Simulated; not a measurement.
Level of theory: DFT PBE, scalar-relativistic, plane waves, PAW. All cells share a 420 eV cutoff and Γ-centred k meshes spaced about 0.3 Å⁻¹ or finer (0.25 for metals, 2π included). Collinear spin where magnetic atoms keep a moment.

Structures of MnAs, relaxed with PBE:

A. (ferromagnetic moments up to 2.9 μB)

```
Mn As
1.0
     3.65622    0.00000    0.00000
    -1.82811    3.16638    0.00000
     0.00000    0.00000    5.50240
Mn As
2 2
Direct
  0.00000 0.00000 0.50000
  0.00000 0.00000 0.00000
  0.33333 0.66667 0.75000
  0.66667 0.33333 0.25000
```

B. (ferromagnetic moments up to 2.3 μB)

```
Mn As
1.0
     3.32500    0.00000    0.00000
     0.00000    3.32500    0.00000
     0.00000    0.00000    5.21970
Mn As
2 2
Direct
  0.50000 0.00000 0.65998
  0.00000 0.50000 0.34002
  0.00000 0.50000 0.81530
  0.50000 0.00000 0.18470
```

C. (ferromagnetic moments up to 3.6 μB)

```
Mn As
1.0
     0.00000    2.58364    2.58364
     2.58364    0.00000    2.58364
     2.58364    2.58364    0.00000
Mn As
1 1
Cartesian
  0.0000 0.0000 0.0000
  2.5836 2.5836 2.5836
```

With PBE the energies per atom relative to A are: B +111 meV, C +149 meV.

Task: Does r2SCAN, as single points on these cells at 500 eV, keep the order?

Result: The order changes from A < B < C to A < C < B.

```json
{"cell": "A", "group": "P6_3/mmc", "coarse PBE screen (meV/atom, to 10)": "0", "PBE, fine mesh (meV/atom)": "0", "r2SCAN at the PBE cell (meV/atom)": "0", "r2SCAN pressure (GPa)": "7.0", "gap PBE (eV)": "0.00", "gap r2SCAN (eV)": "0.00"}
{"cell": "B", "group": "P4/nmm", "coarse PBE screen (meV/atom, to 10)": "130", "PBE, fine mesh (meV/atom)": "111", "r2SCAN at the PBE cell (meV/atom)": "268", "r2SCAN pressure (GPa)": "10.8", "gap PBE (eV)": "0.00", "gap r2SCAN (eV)": "0.00"}
{"cell": "C", "group": "Fm-3m", "coarse PBE screen (meV/atom, to 10)": "140", "PBE, fine mesh (meV/atom)": "149", "r2SCAN at the PBE cell (meV/atom)": "25", "r2SCAN pressure (GPa)": "3.0", "gap PBE (eV)": "0.00", "gap r2SCAN (eV)": "0.00"}
```

Energies count from A, gaps are read on the mesh, and pressure is positive in compression.

With atoms moved at random, A came back. B and C had no clear such test and can be saddle points.

Wall-clock times, where recorded: PBE cell relaxation (3 runs, 2 to 4 atoms), 24 to 54 s each on one thread; r2SCAN single point (3 runs, 2 to 4 atoms), 21 to 57 s each on one thread; PBE phonon run, 3.8 min on 3 threads. They ran on AMD EPYC 9R45 (Zen 5). Launch command of the longest: `dft run input.yaml --threads 3 --pin off --max-ram 7680MiB --backend cpu --events-out ev --progress --plain --runs-dir out`. The times give a sense of scale, and aren't a controlled comparison. The hosts were shared, so the times are rough. The program was a development build.
